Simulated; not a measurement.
# Two states of VF$_{2}$

```
V F
1.0
     4.82146    0.00000    0.00000
     0.00000    4.82146    0.00000
     0.00000    0.00000    3.16939
V F
2 4
Direct
  0.00000 0.00000 0.00000
  0.50000 0.50000 0.50000
  0.30400 0.30400 0.00000
  0.69600 0.69600 0.00000
  0.80400 0.19600 0.50000
  0.19600 0.80400 0.50000
```

Level: r2SCAN; 500 eV; 5×5×7 Γ-centred mesh; fermi-dirac occupations (width 0.0199 eV); the program, fixed geometry.

State A: V1 up, V2 down (collinear spin). State B: V1 down, V2 down (collinear spin).

Q: Which state is lower, and how do they differ?

A: They are level within 1 meV an atom.

```
state  free energy (meV/atom)  largest moment in a small sphere (μB)  net moment (μB/cell)  gap on mesh (eV)  pressure (GPa)  largest force (eV/Å)
    A                     0.5                                   2.26                  0.00              2.16             1.3                  0.02
    B                     0.0                                   2.28                  6.00              1.44             1.5                  0.03
```

Origin: a known structure type with other elements, at an estimated volume, so it need not be a known compound. Caveats: an odd or shifted mesh can miss the band edges, so this level's true gap may be smaller.

Time and hardware: of two timed runs behind this (inputs of 6 atoms), the shorter took 55 s of wall time and the longer 56 s, on one thread (processor not recorded). The program was a development build.
